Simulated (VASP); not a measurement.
# AlGa3N4 (Cm) in VASP: a series of runs

Runs on AlGa3N4. Level: PBEsol. Tasks: band structure.

Program: VASP 6.6.1. These are calculated values, not measurements. Logs are shortened: lines on timing, memory, paths and dates and some standing lists are left out, and cuts for length are marked.

**1. The crystal as given**

It takes space group Cm (No. 8, monoclinic). The conventional cell has a = 11.617 Å, b = 3.178 Å, c = 5.460 Å, α = 90.00°, β = 117.99°, γ = 90.00°. Ga (site symmetry m) has 4 N at 1.93 to 1.95 Å as nearest neighbours. Ga (site symmetry m) has 4 N at 1.94 to 1.96 Å as nearest neighbours. Ga (site symmetry m) is surrounded by 4 N at 1.94 to 1.95 Å. Around Al (site symmetry m) lie 4 N at 1.90 Å. Around N (site symmetry m) lie 1 Al at 1.90 Å and 3 Ga at 1.95 Å. N (site symmetry m) has 2 Al at 1.90 Å and 2 Ga at 1.95 to 1.96 Å as nearest neighbours. N (site symmetry m) is surrounded by 4 Ga at 1.93 to 1.94 Å. N (site symmetry m) is surrounded by 1 Al at 1.90 Å and 3 Ga at 1.94 Å.

The cell comes from a database or a generator and needn't be the stable form of this composition.

**2. Band structure, PBEsol**

Input file INCAR:

```
SYSTEM = AlGa3N4
PREC = Accurate
ENCUT = 520
EDIFF = 1E-6
ISMEAR = 0
SIGMA = 0.02
LREAL = .False.
LASPH = .True.
NELM = 60
ALGO = Normal
ISIF = 2
LWAVE = .False.
LCHARG = .False.
GGA = PS
KPAR = 2
```

Input file KPOINTS:

```
Automatic mesh
0
Gamma
  3 2 3
  0 0 0
```

Input file POSCAR:

```
AlGa3N4                                 
1.0
   -3.1778570870      0.0000000000      0.0000000000
    0.0000000000      5.4595392103     -0.0018812430
    1.5889285435     -2.7280289475     -5.1279117014
  Ga              Al              N             
     3     1     4
Direct
     0.7501640151811841    0.4176238751738396    0.5003280503623624
     0.2483037435894618    0.9140332206913453    0.4966075071789181
     0.9993938931940314    0.3325835649880297    0.9987877663880541
     0.5001284923413869    0.8334184661561008    0.0002569646827651
     0.5600575884005130    0.2217779132930543    0.1201151768010261
     0.0572969648312183    0.7315707837821664    0.1145939496624382
     0.8100593211000066    0.1416401120843518    0.6201186422000137
     0.3145959713622061    0.6473520538311062    0.6291919427244123
```

Input file KPOINTS_OPT:

```
path GXLTWRX1ZGYSW,L1Y,Y1Z
15
line-mode
reciprocal
 0.0000000000  0.0000000000  0.0000000000  G
 0.5486100866  0.0000000000 -0.2743050433  X

 0.5486100866  0.0000000000 -0.2743050433  X
 0.5486100866  0.3541697425 -0.4513899146  L

 0.5486100866  0.3541697425 -0.4513899146  L
 0.5000000000  0.5000000000 -0.5000000000  T

 0.5000000000  0.5000000000 -0.5000000000  T
 0.5000000000  0.5000000000 -0.2500000000  W

 0.5000000000  0.5000000000 -0.2500000000  W
 0.5000000000  0.0000000000  0.0000000000  R

 0.5000000000  0.0000000000  0.0000000000  R
 0.4513899134  0.0000000000  0.2743050433  X1

 0.4513899134  0.0000000000  0.2743050433  X1
 0.0000000000  0.0000000000  0.5000000000  Z

 0.0000000000  0.0000000000  0.5000000000  Z
 0.0000000000  0.0000000000  0.0000000000  G

 0.0000000000  0.0000000000  0.0000000000  G
 0.0000000000  0.6458302575 -0.3229151287  Y

 0.0000000000  0.6458302575 -0.3229151287  Y
 0.0000000000  0.5000000000  0.0000000000  S

 0.0000000000  0.5000000000  0.0000000000  S
 0.5000000000  0.5000000000 -0.2500000000  W

 0.4513899134  0.6458302575 -0.5486100854  L1
 0.0000000000  0.6458302575 -0.3229151287  Y

 0.0000000000  0.3541697425  0.3229151287  Y1
 0.0000000000  0.0000000000  0.5000000000  Z
```

Potentials or basis: VASP PAW PBE potentials, release 64 (Ga_d, Al, N).

Run with:

```bash
$ cat potpaw_PBE.64/Ga_d/POTCAR potpaw_PBE.64/Al/POTCAR potpaw_PBE.64/N/POTCAR > POTCAR
$ mpirun -np 2 vasp_std > vasp.out
```

OUTCAR:

```text
SYSTEM = AlGa3N4
   PREC = Accurate
   ENCUT = 520
   EDIFF = 1E-6
   ISMEAR = 0
   LREAL = .False.
   LASPH = .True.
   NELM = 60
   ISIF = 2
   GGA = PS

 ion  position               nearest neighbor table
   1  0.750  0.418  0.500-   7 1.93   8 1.94   8 1.94   5 1.95
   2  0.248  0.914  0.497-   7 1.94   7 1.94   8 1.94   6 1.96   4 3.14   4 3.14
   3  0.999  0.333  0.999-   7 1.94   5 1.95   5 1.95   6 1.95
   4  0.500  0.833  0.000-   5 1.90   6 1.90   6 1.90   8 1.90   2 3.14   2 3.14
   5  0.560  0.222  0.120-   4 1.90   3 1.95   3 1.95   1 1.95
   6  0.057  0.732  0.115-   4 1.90   4 1.90   3 1.95   2 1.96
   7  0.810  0.142  0.620-   1 1.93   2 1.94   2 1.94   3 1.94
   8  0.315  0.647  0.629-   4 1.90   2 1.94   1 1.94   1 1.94

  LATTYP: Found a base centered monoclinic cell.
 ALAT       =    11.6168189029
 B/A-ratio  =     0.2735565660
 C/A-ratio  =     0.4699685499
 COS(beta)  =    -0.4693646062

  Lattice vectors:

 A1 = (   1.5889285435,  -2.7280289475,  -5.1279117014)
 A2 = (  -1.5889285435,  -2.7280289475,  -5.1279117014)
 A3 = (   0.0000000000,   5.4595392103,  -0.0018812430)

Analysis of symmetry for initial positions (statically):
=====================================================================
 Subroutine PRICEL returns:
 Original cell was already a primitive cell.

 Routine SETGRP: Setting up the symmetry group for a
 base centered monoclinic supercell.

 Subroutine GETGRP returns: Found  2 space group operations
 (whereof  2 operations were pure point group operations)
 out of a pool of  4 trial point group operations.

The static configuration has the point symmetry C_1h.

Analysis of symmetry for dynamics (positions and initial velocities):
=====================================================================
 Subroutine PRICEL returns:
 Original cell was already a primitive cell.

 Routine SETGRP: Setting up the symmetry group for a
 base centered monoclinic supercell.

 Subroutine GETGRP returns: Found  2 space group operations
 (whereof  2 operations were pure point group operations)
 out of a pool of  4 trial point group operations.

The dynamic configuration has the point symmetry C_1h.

 Subroutine INISYM returns: Found  2 space group operations
 (whereof  2 operations are pure point group operations),
 and found     1 'primitive' translations

[... 88 lines left out ...]
   NELM   =     60;   NELMIN=  2; NELMDL= -5     # of ELM steps
   EDIFF  = 0.1E-05   stopping-criterion for ELM
   LREAL  =      F    real-space projection
[... 7 lines left out ...]
   TEBEG  =    0.0;   TEEND  =   0.0 temperature during run
   PSTRESS=    0.0 pullay stress
   NELECT =      62.0000    total number of electrons
   NUPDOWN=      -1.0000    fix difference up-down
   EMIN   =  10.00;   EMAX   =-10.00  energy-range for DOS
   EFERMI =   0.00;   METHOD = LEGACY
   ISMEAR =     0;   SIGMA  =   0.02  broadening in eV -4-tet -1-fermi 0-gaus
   EFERMI_NEDOS =   21; number of points for ismear=-14 and -15
   IALGO  =     38    algorithm
   IMIX   =      4    mixing-type and parameters
     AMIX     =   0.40;   BMIX     =  1.00
     AMIX_MAG =   1.60;   BMIX_MAG =  1.00
  volume/ion in A,a.u.               =      11.12        75.06
  Fermi-wavevector in a.u.,A,eV,Ry     =   1.451338  2.742631 28.659066  2.106382
  Thomas-Fermi vector in A             =   2.568847
   LORBIT       =      0    0 simple, 1 ext, 2 COOP (PROOUT), +10 PAW based schemes
   GGA     = PS    functional components
   LHFCALC =     F    Hartree Fock is set to
   AEXX    =    0.0000 exact exchange contribution
   IVDW    =     0    specifies the selected vdW correction
   LEPSILON=     F    determine dielectric tensor
   LRPA    =     F    only Hartree local field effects (RPA)
 non-spin polarized calculation
 Gauss-broadening in eV      SIGMA  =   0.02
  energy-cutoff  :      520.00
  volume of cell :       88.98
 maximum number of plane-waves:      2407
 NGX is ok and might be reduce to    24
   NGX = 11   NGY = 21   NGZ = 23

 number of electron      62.0000029 magnetization

 Free energy of the ion-electron system (eV)
  ---------------------------------------------------
  ext. energy  EPLUGINS =         0.00000000
  ---------------------------------------------------
  free energy    TOTEN  =       -54.82252974 eV

  energy without entropy =      -54.82252974  energy(sigma->0) =      -54.82252974

 E-fermi :   5.5713     XC(G=0): -11.7397

 val. band max:        5.4563199620   @ k =   0.0000   0.0000   0.0000
 cond. band min:       7.8633019997   @ k =   0.0000   0.0000   0.0000
 fundamental gap:      2.4069820377
 Fermi energy:         5.5713322846

 k-point     1 :       0.0000    0.0000    0.0000
  band No.  band energies     occupation
      1     -10.3680      2.00000
      2      -9.3753      2.00000
      3      -9.1317      2.00000
      4      -8.9162      2.00000
      5      -7.7967      2.00000
      6      -7.7766      2.00000
[... 309 lines left out ...]
     36      12.8522      0.00000
     37      13.2837      0.00000

------------------------ aborting loop because EDIFF is reached ----------------------------------------

  FORCE on cell =-STRESS in cart. coord.  units (eV):
  Direction    XX          YY          ZZ          XY          YZ          ZX
  --------------------------------------------------------------------------------------
  -------------------------------------------------------------------------------------
  Total        0.1073218      0.1069228      0.0953656      0.0000000      0.0068118      0.0000000
  in kB        1.9323594      1.9251751      1.7170847      0.0000000      0.1226476      0.0000000
  external PRESSURE =       1.8582064 kB  Pullay stress =       0.0000000 kB

 VOLUME and BASIS-vectors are now :
 -----------------------------------------------------------------------------
  energy-cutoff  :      520.00
  volume of cell :       88.98
      direct lattice vectors                 reciprocal lattice vectors
    -3.177857087  0.000000000  0.000000000    -0.314677461 -0.000033592 -0.097487708
     0.000000000  5.459539210 -0.001881243     0.000000000  0.183132070 -0.097425544
     1.588928544 -2.728028947 -5.127911701     0.000000000 -0.000067184 -0.194975416

 POSITION                                       TOTAL-FORCE (eV/Angst)
 -----------------------------------------------------------------------------------
     -1.58893      0.91512     -2.56642        -0.000000     -0.003568     -0.002194
      0.00000      3.63544     -2.54828        -0.000000     -0.006618      0.005978
     -1.58893     -0.90897     -5.12232        -0.000000      0.008303     -0.005309
     -1.58893      4.54938     -0.00289        -0.000000      0.001879      0.002042
     -1.58893      0.88313     -0.61636        -0.000000      0.003735     -0.005613
      0.00000      3.68142     -0.58900        -0.000000     -0.000745      0.005416
     -1.58893     -0.91841     -3.18018        -0.000000     -0.001608      0.007258
     -0.00000      1.81779     -3.22766         0.000000     -0.001379     -0.007577
 -----------------------------------------------------------------------------------
    total drift:                               -0.000010     -0.000756     -0.001464

  FREE ENERGIE OF THE ION-ELECTRON SYSTEM (eV)
  ---------------------------------------------------
  free  energy   TOTEN  =       -54.8225297401 eV

  energy  without entropy=      -54.8225297401  energy(sigma->0) =      -54.82252974
```

Run time: 4.9 min. Hardware: 2 MPI ranks of AMD EPYC 7R43 (Zen 3), shared host; peak memory 0.19 GiB.

What came out:

| Quantity | Value |
| --- | --- |
| Free energy | -54.8225 eV |
| Pressure | 0.2 GPa |
| Largest force | 0.010 eV/Å |
| Band gap on the k mesh | 2.41 eV, direct |
| Band gap along the path | 2.41 eV, direct |

Forces on the atoms (eV/Å):
```
Ga   0.000 -0.004 -0.002
Ga   0.000 -0.007  0.006
Ga   0.000  0.008 -0.005
Al   0.000  0.002  0.002
N    0.000  0.004 -0.006
N    0.000 -0.001  0.005
N    0.000 -0.002  0.007
N    0.000 -0.001 -0.008
```

Levels at the corners of the path, in eV from the valence-band top:
```csv
point,band 27,band 28,band 29,band 30,band 31,band 32,band 33,band 34,band 35,band 36
Γ,-1.03,-0.98,-0.01,-0.01,0.00,2.41,4.43,4.45,4.97,7.67
X,-2.91,-2.32,-2.15,-1.62,-1.52,5.29,5.78,6.02,7.40,7.98
X,-2.91,-2.32,-2.15,-1.62,-1.52,5.29,5.78,6.02,7.41,7.98
L,-2.08,-1.96,-1.66,-1.58,-1.26,4.61,4.85,5.58,5.86,6.46
L,-2.08,-1.96,-1.66,-1.58,-1.26,4.61,4.85,5.58,5.86,6.46
T,-1.89,-1.84,-1.75,-1.63,-0.89,4.39,4.61,5.11,5.76,6.23
T,-1.89,-1.84,-1.75,-1.63,-0.89,4.39,4.61,5.11,5.76,6.23
W,-2.34,-1.63,-1.59,-1.22,-1.12,4.30,4.50,5.08,5.37,7.46
W,-2.34,-1.63,-1.59,-1.22,-1.12,4.30,4.50,5.08,5.37,7.47
R,-2.92,-2.45,-2.42,-1.39,-1.25,5.89,5.96,6.27,6.52,7.91
R,-2.92,-2.45,-2.42,-1.39,-1.25,5.89,5.96,6.27,6.52,7.87
X1,-2.91,-2.32,-2.15,-1.62,-1.52,5.29,5.78,6.02,7.41,7.96
X1,-2.91,-2.32,-2.15,-1.62,-1.52,5.29,5.78,6.02,7.40,8.04
Z,-1.06,-0.69,-0.62,-0.37,-0.31,4.56,4.66,5.14,5.70,6.34
Z,-1.06,-0.69,-0.62,-0.37,-0.31,4.56,4.66,5.14,5.70,6.34
Γ,-1.03,-0.98,-0.01,-0.01,0.00,2.41,4.43,4.45,4.97,7.67
Γ,-1.03,-0.98,-0.01,-0.01,0.00,2.41,4.43,4.45,4.97,7.67
Y,-1.57,-1.16,-1.06,-0.84,-0.63,5.07,5.42,5.59,6.13,6.79
Y,-1.57,-1.16,-1.06,-0.84,-0.63,5.07,5.42,5.59,6.13,6.79
S,-1.63,-1.05,-0.79,-0.70,-0.64,4.61,4.83,6.18,6.36,7.33
S,-1.63,-1.05,-0.79,-0.70,-0.64,4.61,4.83,6.18,6.36,7.33
W,-2.34,-1.63,-1.59,-1.22,-1.12,4.30,4.50,5.08,5.37,7.46
L1,-2.08,-1.96,-1.66,-1.58,-1.26,4.61,4.85,5.58,5.86,6.46
Y,-1.57,-1.16,-1.06,-0.84,-0.63,5.07,5.42,5.59,6.13,6.79
Y1,-1.57,-1.16,-1.06,-0.84,-0.63,5.07,5.42,5.59,6.13,6.79
Z,-1.06,-0.69,-0.62,-0.37,-0.31,4.56,4.66,5.14,5.70,6.34
```

Caveat: the k mesh is coarse (spacing up to 0.69 Å⁻¹), so the values aren't converged; the PAW data sets were made with another functional, which shifts forces and pressure a little.

**3. Band structure, PBEsol**

This run uses another cell than the first one, of 11.23 Å³/atom, 1.009 times its volume.

Input file INCAR:

```
SYSTEM = AlGa3N4
PREC     = Accurate       ! precision mode
ENCUT    = 520            ! plane-wave cutoff, eV
EDIFF    = 1E-7           ! SCF threshold, eV
ISMEAR   = 0              ! smearing method
SIGMA    = 0.02           ! smearing width, eV
LREAL    = .False.        ! projectors in reciprocal space
LASPH    = .True.         ! aspherical terms in the spheres
NELM     = 60             ! most SCF steps
ALGO     = Fast           ! electronic algorithm
ISIF     = 2              ! what is computed and relaxed
LWAVE    = .False.        ! write WAVECAR
LCHARG   = .False.        ! write CHGCAR
GGA      = PS             ! functional
KPAR     = 2
```

Input file KPOINTS:

```
Automatic mesh
0
Gamma
  8 5 8
  0 0 0
```

Input file POSCAR:

```
AlGa3N4
1.0
   -3.1860423000      0.0000000000      0.0000000000
    0.0000000000      5.5183871300      0.0000000000
    1.5930211500     -2.7591935600     -5.1090876000
Ga Al N
3 1 4
Direct
    0.7503564900      0.4170231600      0.5007130000
    0.2503564900      0.9170231600      0.5007130000
    0.0003565100      0.3336898400      0.0007130000
    0.5003565100      0.8336898400      0.0007130000
    0.5596435000      0.2263101600      0.1192870000
    0.0596434900      0.7263101600      0.1192870000
    0.8096435000      0.1429768300      0.6192870000
    0.3096435000      0.6429768400      0.6192870000
```

Edit KPOINTS_OPT of step 2 so:

```diff
@@ -1,3 +1,3 @@
 path GXLTWRX1ZGYSW,L1Y,Y1Z
-15
+20
 line-mode
```

Potentials or basis: VASP PAW PBE potentials, release 64 (Ga_d, Al, N).

Run with:

```bash
$ cat potpaw_PBE.64/Ga_d/POTCAR potpaw_PBE.64/Al/POTCAR potpaw_PBE.64/N/POTCAR > POTCAR
$ mpirun -np 2 vasp_std > vasp.out
```

It took 9.1 min on 2 MPI ranks of Intel Xeon Platinum 8488C (Sapphire Rapids), shared host; peak memory 0.52 GiB.

Results (log left out):

```yaml
Free_energy: -54.9535 eV
Pressure: -1.4 GPa
Largest_force: 0.943 eV/Å
Band_gap_on_the_k_mesh: 2.30 eV, direct
Band_gap_along_the_path: 2.30 eV, direct
```

Forces on the atoms (eV/Å):
```
Ga   0.000  0.046  0.133
Ga   0.000 -0.044  0.161
Ga   0.000  0.033  0.056
Al   0.000 -0.050  0.044
N    0.000 -0.793  0.175
N    0.000  0.806  0.465
N    0.000  0.005 -0.092
N    0.000 -0.002 -0.943
```

Stress tensor (GPa, compression positive):
```
-2.29  0.00  0.00
 0.00 -2.39 -0.02
 0.00 -0.02  0.48
```

Levels at the corners of the path, in eV from the valence-band top:
| point | band 29 | band 30 | band 31 | band 32 | band 33 | band 34 |
| --- | --- | --- | --- | --- | --- | --- |
| Γ | -0.11 | -0.09 | 0.00 | 2.30 | 4.29 | 4.37 |
| X | -2.16 | -1.62 | -1.49 | 5.31 | 5.73 | 6.01 |
| X | -2.16 | -1.62 | -1.49 | 5.31 | 5.73 | 6.01 |
| L | -1.71 | -1.60 | -1.35 | 4.54 | 4.80 | 5.50 |
| L | -1.71 | -1.60 | -1.35 | 4.54 | 4.80 | 5.50 |
| T | -1.85 | -1.62 | -1.00 | 4.32 | 4.53 | 5.02 |
| T | -1.85 | -1.62 | -1.00 | 4.32 | 4.53 | 5.02 |
| W | -1.57 | -1.34 | -1.25 | 4.29 | 4.40 | 4.87 |
| W | -1.57 | -1.34 | -1.25 | 4.29 | 4.40 | 4.87 |
| R | -2.48 | -1.35 | -1.29 | 5.82 | 5.98 | 6.27 |
| R | -2.48 | -1.35 | -1.29 | 5.82 | 5.98 | 6.27 |
| X1 | -2.16 | -1.62 | -1.49 | 5.31 | 5.73 | 6.01 |
| X1 | -2.16 | -1.62 | -1.49 | 5.31 | 5.73 | 6.01 |
| Z | -0.70 | -0.48 | -0.48 | 4.38 | 4.57 | 5.10 |
| Z | -0.70 | -0.48 | -0.48 | 4.38 | 4.57 | 5.10 |
| Γ | -0.11 | -0.09 | 0.00 | 2.30 | 4.29 | 4.37 |
| Γ | -0.11 | -0.09 | 0.00 | 2.30 | 4.29 | 4.37 |
| Y | -1.09 | -0.94 | -0.70 | 4.98 | 5.35 | 5.50 |
| Y | -1.09 | -0.94 | -0.70 | 4.98 | 5.35 | 5.50 |
| S | -0.82 | -0.73 | -0.73 | 4.56 | 4.83 | 6.05 |
| S | -0.82 | -0.73 | -0.73 | 4.56 | 4.83 | 6.05 |
| W | -1.57 | -1.34 | -1.25 | 4.29 | 4.40 | 4.87 |
| L1 | -1.71 | -1.60 | -1.35 | 4.54 | 4.80 | 5.50 |
| Y | -1.09 | -0.94 | -0.70 | 4.98 | 5.35 | 5.50 |
| Y1 | -1.09 | -0.94 | -0.70 | 4.98 | 5.35 | 5.50 |
| Z | -0.70 | -0.48 | -0.48 | 4.38 | 4.57 | 5.10 |

Caveat: the PAW data sets were made with another functional, which shifts forces and pressure a little. As with any semilocal functional, this PBEsol gap is likely too small.
